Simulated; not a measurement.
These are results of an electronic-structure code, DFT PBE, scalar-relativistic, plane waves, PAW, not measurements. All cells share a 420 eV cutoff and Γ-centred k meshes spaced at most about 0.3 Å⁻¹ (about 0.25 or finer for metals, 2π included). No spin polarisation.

Temperature and zero-point effects are left out.

Question: Which of these relaxed structures of ScS4 is the lowest in energy?
A.

```xyz
10
Lattice="4.8784 0.0000 0.0000 0.0000 7.0100 0.0000 0.0000 0.0000 7.5210" Properties=species:S:1:pos:R:3 pbc="T T T"
Sc    2.4392    0.0000    7.4982
Sc    0.0000    3.5050    0.0228
S     1.0240    5.2858    5.8937
S     3.8544    1.7242    5.8937
S     3.4632    5.2292    1.6273
S     1.4152    1.7808    1.6273
S     1.4152    5.2292    1.6273
S     3.4632    1.7808    1.6273
S     3.8544    5.2858    5.8937
S     1.0240    1.7242    5.8937
```

B.

```xyz
10
Lattice="6.7577 0.0000 0.0000 -3.3788 5.8523 0.0000 0.0000 0.0000 7.2659" Properties=species:S:1:pos:R:3 pbc="T T T"
Sc    0.0000    0.0000    3.3595
Sc    0.0000    0.0000    6.9924
S     5.1697    0.9168    5.2267
S     3.3788    4.0187    5.2267
S     1.5880    0.9168    5.2267
S    -1.7909    4.9355    1.5937
S     0.0000    1.8336    1.5937
S     1.7909    4.9355    1.5937
S     0.0000    3.9015    2.1789
S     3.3788    1.9508    5.8119
```

C.

```xyz
5
Lattice="-2.9628 2.9628 2.9628 2.9628 -2.9628 2.9628 2.9628 2.9628 -2.9628" Properties=species:S:1:pos:R:3 pbc="T T T"
Sc    0.0000    0.0000    0.0000
S     1.4814    1.4814   -1.4814
S     1.4814   -1.4814    1.4814
S    -1.4814    1.4814    1.4814
S     1.4814    1.4814    1.4814
```

Answer: A. The next of these, B, lies 138 meV/atom higher. Forms: A Pmmn; B P6_3mc; C Im-3m. Counting S atoms around Sc (those within 1.25 times the shortest such distance or 1.15 times the sum of covalent radii, 1.27 where that leaves under three): A has Sc 8; B has Sc 6; C has Sc 8. A holds S–S pairs (shortest 2.05 Å); B holds S–S units of three or more atoms (shortest 2.15 Å) (bonds between like non-metal atoms; other contacts aren't counted). All come from invented guesses. The lowest form computed isn't among them: it has space group P4/nbm (No. 125), 22.2 Å³/atom and lies 75 meV/atom below the best shown.

No dispersion correction is applied, so the spacing and binding between layers, chains or molecules are poorly described (Pmmn), and this can change margins and order among such cells. In Im-3m an odd number of electrons in the primitive cell allows no gap without spin; a larger cell or a magnetic state could open one. A magnetic state wasn't ruled out in cells without spin, among them Im-3m. Cells relaxed within their symmetry can be saddle points. Some types were kept out of the candidates beforehand, so the set may lack a known form.
